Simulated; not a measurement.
A relaxation computed with an electronic-structure code, from input to last step.

```yaml
crystal:
  lattice:
    - [-4.2757, 4.2757, 0.0]
    - [-4.2757, 0.0, 4.2757]
    - [0.0, 4.2757, 4.2757]
  atoms:
    - { symbol: "N", position: [0.7481003502, 0.7483087682, 0.749789727] }
    - { symbol: "N", position: [0.2533209798, 0.7433417927, 0.7520221507] }
    - { symbol: "N", position: [0.7470442498, 0.2570634181, 0.7475136812] }
    - { symbol: "N", position: [0.7561828905, 0.7465179247, 0.2511656822] }
    - { symbol: "N", position: [0.2549835402, 0.2528587257, 0.7422208288] }
    - { symbol: "N", position: [0.2562993117, 0.7489894827, 0.2513865838] }
    - { symbol: "N", position: [0.75244666, 0.25439587, 0.2499345756] }
    - { symbol: "N", position: [0.2466529787, 0.2533477366, 0.2496618896] }
    - { symbol: V, position: [0.0036801092, 0.9973907195, 0.0022259224] }
    - { symbol: V, position: [0.0095878795, 0.4957034869, 0.9973720809] }
    - { symbol: V, position: [0.0022179307, 0.9999915124, 0.4929000692] }
    - { symbol: V, position: [0.0021439401, 0.4951803925, 0.4998659119] }
    - { symbol: Mo, position: [0.498603619, 0.9985367839, 0.9989752605] }
    - { symbol: Mo, position: [0.4981309659, 0.4987041209, 0.9973147718] }
    - { symbol: Mo, position: [0.4990968075, 0.9995806568, 0.5026558346] }
    - { symbol: Mo, position: [0.4956785292, 0.5026955029, 0.5000508276] }
  symmetry: { detect: false }
basis:
  ecutwfc: 420
kpoints:
  mp_grid: { grid: [3, 3, 3], shift: [0.0, 0.0, 0.0] }
hamiltonian:
  xc: pbe
scf:
  occupations: { method: gaussian, width: 0.1 }
  lower_state_search: "off"
output:
  forces: true
  stress: true
  eigenvalues: true
relax:
  adjacent_minimum: "off"
  f_tol: 0.04
  max_steps: 50
  cell: { stress_tol: 0.3 }
```

```bash
dft run input.yaml --threads 4 --pin off --max-ram 9216MiB --backend cpu --events-out ev --progress --plain --runs-dir out
```

Theory: DFT PBE, scalar-relativistic, plane waves, PAW.

Of 14 frames 10 are shown, positions in Å and forces in eV/Å; the SCF threshold varies from step to step. Steps run on the plane waves of an earlier cell, with a Pulay correction in the pressure. The basis is chosen afresh for the last frame, the zero of the energies, and at times for earlier ones too; energy and pressure can step there, also at an unchanged geometry. Where two frames share a geometry here, they differ by under 2 meV/atom and 0.3 GPa. The mark taken_back stands on steps that the optimiser undid.

```xyz
16
Lattice="-4.2757 4.2757 0.0000 -4.2757 0.0000 4.2757 0.0000 4.2757 4.2757" Properties=species:S:1:pos:R:3:forces:R:3 pbc="T T T" step=1 free_energy_over_end_meV_per_atom=174.38 pressure_GPa=-6.17
N    -6.3982    6.4045    6.4054   -0.7775    0.8766   -0.5587
N    -4.2614    4.2985    6.3937    0.4423   -1.0800    1.1007
N    -4.2933    6.3903    4.2953   -0.5569    0.9833   -0.9464
N    -6.4251    4.3071    4.2658   -0.7167    0.3156   -0.6195
N    -2.1714    4.2637    4.2547    0.9596   -0.6411    0.8563
N    -4.2983    2.1707    4.2773    0.8472   -1.0260    0.6111
N    -4.3050    4.2859    2.1564   -0.5510    0.5217   -0.7654
N    -2.1379    2.1221    2.1507    0.8120   -0.4141    0.5933
V    -4.2803    0.0253    4.2741   -0.0917    0.2364    0.1161
V    -2.1605    4.3055    6.3839   -0.2624    0.3956   -0.2908
V    -4.2851    2.1170    6.3832   -0.0272   -0.2020   -0.2195
V    -2.1264    2.1464    4.2545    0.0100    0.0495   -0.1368
Mo   -6.4013    6.4032    8.5408   -0.1413   -0.0499    0.1490
Mo   -4.2622    6.3941    6.3965    0.3155   -0.0269   -0.0686
Mo   -6.4079    4.2832    6.4231   -0.1115    0.0253   -0.1238
Mo   -4.2687    4.2574    4.2874   -0.1509    0.0364    0.3028
16
Lattice="-4.2464 4.2450 0.0012 -4.2488 -0.0012 4.2495 -0.0010 4.2451 4.2472" Properties=species:S:1:pos:R:3:forces:R:3 pbc="T T T" step=2 free_energy_over_end_meV_per_atom=135.88 pressure_GPa=-2.01
N    -6.3772    6.4054    6.3402   -0.3891    0.6972   -0.2545
N    -4.2330    4.2163    6.4075    0.2522   -0.8805    0.8759
N    -4.2771    6.3789    4.2228   -0.2977    0.6628   -0.7107
N    -6.4130    4.2867    4.2171   -0.3858    0.0714   -0.4642
N    -2.1300    4.2136    4.2557    0.6622   -0.5495    0.5457
N    -4.2349    2.1180    4.2599    0.6487   -0.5949    0.2017
N    -4.3075    4.2586    2.1323   -0.4028    0.1048   -0.2911
N    -2.0892    2.1100    2.1503    0.6118   -0.1107    0.4308
V    -4.2595    0.0261    4.2669   -0.0966    0.3404    0.4940
V    -2.1650    4.2987    6.3383   -0.5857    0.6764   -0.3896
V    -4.2520    2.0822    6.3282    0.2647   -0.5373   -0.5114
V    -2.1067    2.1316    4.2187    0.0837   -0.0938   -0.0664
Mo   -6.3544    6.3544    8.4853    0.0502   -0.1848    0.0886
Mo   -4.2201    6.3310    6.3400    0.3500   -0.5481   -0.5432
Mo   -6.3813    4.2694    6.3838   -0.4463    0.6362   -0.2067
Mo   -4.2460    4.2225    4.2851   -0.3195    0.3105    0.8010
16
Lattice="-4.2008 4.2006 -0.0197 -4.2063 -0.0252 4.2121 -0.0069 4.1740 4.1800" Properties=species:S:1:pos:R:3:forces:R:3 pbc="T T T" step=4 free_energy_over_end_meV_per_atom=63.52 pressure_GPa=5.24
N    -6.3257    6.4332    6.2037    0.4358   -0.3976    0.4423
N    -4.2425    4.0007    6.4658   -0.3164    0.6349   -0.7280
N    -4.2180    6.3661    4.0351    0.4227   -0.5079    0.5049
N    -6.4112    4.2175    4.0950    0.5149   -0.3728    0.2207
N    -2.0657    4.0816    4.2404   -0.4590    0.1696   -0.5816
N    -4.0836    2.0149    4.1922   -0.3356    0.8207   -0.7077
N    -4.3749    4.1650    2.1155    0.3802   -0.5741    0.6468
N    -1.9699    2.1200    2.1464   -0.4772    0.4900   -0.2917
V    -4.2322    0.0227    4.3232    0.0217    0.3572    1.0026
V    -2.2521    4.3080    6.2263   -1.0946    0.2984   -0.1394
V    -4.1475    1.9332    6.1933    0.9108   -0.7398   -0.4397
V    -2.0290    2.0594    4.1568    0.8411   -0.7902    0.5260
Mo   -6.2522    6.2156    8.3645    0.2893   -0.2594   -0.0368
Mo   -4.1316    6.1586    6.1751   -0.0596   -0.4017   -0.4418
Mo   -6.4129    4.2823    6.2783   -0.6299    0.5717   -0.3141
Mo   -4.2514    4.1784    4.3174   -0.4432    0.7001    0.3385
16
Lattice="-4.1825 4.1858 -0.0240 -4.2550 -0.0964 4.2503 0.0135 4.1753 4.1674" Properties=species:S:1:pos:R:3:forces:R:3 pbc="T T T" step=5 free_energy_over_end_meV_per_atom=22.87 pressure_GPa=0.65
N    -6.2825    6.3551    6.2723   -0.0331   -0.2910   -0.2549
N    -4.3742    3.9875    6.4443    0.2801    0.4589   -0.2213
N    -4.0796    6.3483    4.0633   -0.1532   -0.0021   -0.1040
N    -6.4194    4.0784    4.0980   -0.2123    0.0815    0.2159
N    -2.1000    4.0161    4.1840   -0.3423    0.4012    0.0820
N    -4.0440    2.0479    4.1658   -0.2574    0.1606    0.3300
N    -4.4353    4.0917    2.1817    0.6613    0.4179   -0.4327
N    -1.9632    2.1267    2.1618   -0.5482   -0.4121   -0.2850
V    -4.2852    0.0045    4.4288   -0.9570    0.6788   -0.4775
V    -2.4035    4.2972    6.1938    0.3104    0.1660   -0.4469
V    -4.0944    1.8112    6.2035   -0.9126    0.3906   -0.0929
V    -1.8967    1.9204    4.2350   -0.0759    0.0397    0.2871
Mo   -6.2026    6.0854    8.4023    0.8175   -0.7481    0.5406
Mo   -4.1210    6.1312    6.1679   -0.2788   -0.3236    0.2797
Mo   -6.5607    4.2258    6.2421    0.7214   -0.7434    0.6108
Mo   -4.3310    4.2404    4.3261    0.9807   -0.2751   -0.0309
16
Lattice="-4.1660 4.2189 -0.0121 -4.2444 -0.0905 4.2168 0.0514 4.2583 4.1777" Properties=species:S:1:pos:R:3:forces:R:3 pbc="T T T" step=7 free_energy_over_end_meV_per_atom=9.02 pressure_GPa=-2.26
N    -6.2839    6.4039    6.2868   -0.0264    0.1783   -0.1402
N    -4.2882    4.0796    6.3783   -0.0231   -0.2726    0.1562
N    -4.0487    6.4313    4.0872   -0.0191    0.3497   -0.2644
N    -6.3603    4.1221    4.1181   -0.1076    0.0270   -0.1081
N    -2.0535    4.1117    4.1921   -0.0194   -0.0919   -0.0058
N    -4.0476    2.1129    4.1628    0.1816    0.1011    0.0642
N    -4.3475    4.1442    2.1205   -0.1018   -0.0708   -0.0919
N    -2.0334    2.1410    2.1692    0.1270   -0.0717    0.0525
V    -4.2883    0.0593    4.3179   -0.1629    0.3278    0.2167
V    -2.2999    4.3821    6.1917   -0.4129    0.2390   -0.2601
V    -4.1562    1.8762    6.1859   -0.0827   -0.1595   -0.1510
V    -1.8958    1.9515    4.2617    0.5845   -0.4817    0.4201
Mo   -6.1188    6.1757    8.4273    0.5413   -0.4018    0.1627
Mo   -4.1390    6.2139    6.1790    0.1131   -0.3314   -0.1640
Mo   -6.4683    4.2637    6.2543   -0.5089    0.2424   -0.1595
Mo   -4.2184    4.3023    4.2680   -0.0829    0.4160    0.2726
16
Lattice="-4.1834 4.1567 0.0079 -4.3096 -0.1183 4.2147 0.0463 4.2109 4.1427" Properties=species:S:1:pos:R:3:forces:R:3 pbc="T T T" step=8 free_energy_over_end_meV_per_atom=0.97 pressure_GPa=0.31
N    -6.3605    6.2949    6.2686    0.0229   -0.0024   -0.0971
N    -4.4050    3.9875    6.3547    0.2244    0.1341   -0.0511
N    -4.0244    6.3745    4.0715   -0.2406   -0.1502    0.0560
N    -6.4076    4.0551    4.1202   -0.0165    0.1242    0.0529
N    -2.0719    4.0583    4.1593    0.0071    0.0377    0.0458
N    -4.0433    2.0760    4.1680   -0.0928   -0.0730   -0.0537
N    -4.4247    4.0743    2.1189   -0.0258    0.0409    0.0171
N    -2.0673    2.0815    2.1601   -0.0017   -0.0203   -0.0344
V    -4.3423    0.0328    4.3160    0.1296    0.0097    0.0036
V    -2.4060    4.3097    6.1269    0.0515   -0.0955    0.1618
V    -4.2722    1.8492    6.1761   -0.0214   -0.0755   -0.0492
V    -1.8467    1.8944    4.2881   -0.0522    0.0619   -0.1362
Mo   -6.1091    6.0665    8.3909   -0.1831   -0.0287    0.1088
Mo   -4.1911    6.1268    6.1755   -0.0992   -0.1902   -0.1117
Mo   -6.6336    4.1737    6.2409    0.1883    0.0664   -0.0393
Mo   -4.2440    4.2382    4.2495    0.1098    0.1609    0.1267
16
Lattice="-4.2291 4.1499 0.0323 -4.3386 -0.0773 4.2644 -0.0036 4.1786 4.1835" Properties=species:S:1:pos:R:3:forces:R:3 pbc="T T T" step=10 free_energy_over_end_meV_per_atom=-0.43 pressure_GPa=-0.06
N    -6.4627    6.2843    6.3694   -0.0422   -0.0232   -0.0185
N    -4.4425    4.0067    6.4484   -0.1255    0.0171   -0.0224
N    -4.1379    6.3380    4.1125    0.1160   -0.0138    0.0191
N    -6.4590    4.0910    4.1613   -0.0478    0.0103    0.0324
N    -2.1187    4.0605    4.1912    0.0373    0.0256    0.0135
N    -4.1144    2.0765    4.1951    0.0139    0.0240   -0.0167
N    -4.4627    4.0896    2.1823   -0.0281   -0.0208    0.0150
N    -2.1191    2.0758    2.2154    0.0474   -0.0113   -0.0313
V    -4.3435    0.0519    4.3844    0.0114   -0.0270    0.0013
V    -2.4559    4.2712    6.1758    0.0619   -0.0018    0.0180
V    -4.3459    1.8878    6.2242    0.0028    0.0295   -0.0034
V    -1.8967    1.9251    4.3515   -0.0657   -0.0057   -0.0117
Mo   -6.2215    6.0978    8.5488   -0.0674    0.0269   -0.0338
Mo   -4.2926    6.1175    6.2260    0.0037    0.0974    0.0707
Mo   -6.6997    4.1707    6.2748    0.0742   -0.0275    0.0393
Mo   -4.2901    4.2278    4.3345    0.0080   -0.0997   -0.0716
16
Lattice="-4.2259 4.1455 0.0246 -4.3136 -0.0632 4.2611 0.0036 4.1737 4.2016" Properties=species:S:1:pos:R:3:forces:R:3 pbc="T T T" step=11 free_energy_over_end_meV_per_atom=1.59 pressure_GPa=0.48 taken_back
N    -6.4320    6.2960    6.3621   -0.0432    0.0853    0.0496
N    -4.4303    4.0454    6.4812    0.0346   -0.0976   -0.0521
N    -4.1133    6.3026    4.0947   -0.0284    0.0981    0.0516
N    -6.4556    4.0893    4.1723    0.0831    0.0049   -0.0658
N    -2.1111    4.0512    4.2144    0.0471   -0.0817   -0.0507
N    -4.0929    2.0655    4.1770    0.0853   -0.0240   -0.0332
N    -4.4549    4.1087    2.1975   -0.0753    0.0248    0.0310
N    -2.0910    2.0845    2.2033   -0.0787   -0.0021    0.0600
V    -4.3134    0.0347    4.4105   -0.0295    0.2359   -0.2170
V    -2.4352    4.2825    6.2011   -0.0028    0.0020   -0.0593
V    -4.3196    1.9306    6.2006    0.0078   -0.2348    0.2198
V    -1.8814    1.9194    4.3508    0.0031    0.0007    0.0574
Mo   -6.1951    6.0946    8.5387    0.0081    0.0348    0.1323
Mo   -4.2610    6.1540    6.2127   -0.0089   -0.2581    0.2630
Mo   -6.6623    4.1900    6.2992    0.0043   -0.0417   -0.1282
Mo   -4.2809    4.1939    4.3634   -0.0064    0.2534   -0.2585
16
Lattice="-4.2278 4.1609 0.0212 -4.3173 -0.0683 4.2512 0.0013 4.1834 4.1842" Properties=species:S:1:pos:R:3:forces:R:3 pbc="T T T" step=13 free_energy_over_end_meV_per_atom=-0.83 pressure_GPa=0.03
N    -6.4468    6.3070    6.3492    0.0017    0.0100    0.0083
N    -4.4318    4.0228    6.4341   -0.0023   -0.0028   -0.0055
N    -4.1200    6.3495    4.1030    0.0052    0.0070    0.0007
N    -6.4485    4.1050    4.1462    0.0052   -0.0089   -0.0124
N    -2.1045    4.0651    4.1883   -0.0072   -0.0064   -0.0095
N    -4.0925    2.0871    4.1823    0.0040   -0.0001    0.0081
N    -4.4608    4.1019    2.1705   -0.0047    0.0032   -0.0123
N    -2.1042    2.0837    2.2074   -0.0097    0.0120    0.0080
V    -4.3222    0.0603    4.3720   -0.0037    0.0058   -0.0006
V    -2.4377    4.2856    6.1710    0.0056    0.0109   -0.0169
V    -4.3204    1.8998    6.2101   -0.0082   -0.0021    0.0021
V    -1.8863    1.9260    4.3451   -0.0124   -0.0038    0.0062
Mo   -6.2011    6.1144    8.5251    0.0064   -0.0008   -0.0019
Mo   -4.2757    6.1372    6.2171    0.0089   -0.0050    0.0208
Mo   -6.6691    4.1905    6.2629    0.0089   -0.0151    0.0119
Mo   -4.2765    4.2356    4.3191    0.0024   -0.0040   -0.0070
16
Lattice="-4.2278 4.1609 0.0212 -4.3173 -0.0683 4.2512 0.0013 4.1834 4.1842" Properties=species:S:1:pos:R:3:forces:R:3 pbc="T T T" step=14 free_energy_over_end_meV_per_atom=0.00 pressure_GPa=-0.08
N    -6.4468    6.3070    6.3492    0.0016    0.0100    0.0082
N    -4.4318    4.0228    6.4341   -0.0024   -0.0027   -0.0056
N    -4.1200    6.3495    4.1030    0.0052    0.0068    0.0009
N    -6.4485    4.1050    4.1462    0.0052   -0.0088   -0.0125
N    -2.1045    4.0651    4.1883   -0.0072   -0.0064   -0.0094
N    -4.0925    2.0871    4.1823    0.0041    0.0000    0.0080
N    -4.4608    4.1019    2.1705   -0.0048    0.0031   -0.0121
N    -2.1042    2.0837    2.2074   -0.0097    0.0120    0.0081
V    -4.3222    0.0603    4.3720   -0.0037    0.0058   -0.0007
V    -2.4377    4.2856    6.1710    0.0055    0.0109   -0.0169
V    -4.3204    1.8998    6.2101   -0.0082   -0.0021    0.0021
V    -1.8863    1.9260    4.3451   -0.0122   -0.0038    0.0061
Mo   -6.2011    6.1144    8.5251    0.0064   -0.0008   -0.0020
Mo   -4.2757    6.1372    6.2171    0.0089   -0.0049    0.0209
Mo   -6.6691    4.1905    6.2629    0.0089   -0.0152    0.0119
Mo   -4.2765    4.2356    4.3191    0.0024   -0.0040   -0.0071
```

It took 2.4 min on 4 threads of AMD EPYC 7R43 64-Core Processor (Zen 3), on a shared host, peak memory 0.77 GiB.

The k mesh is coarse.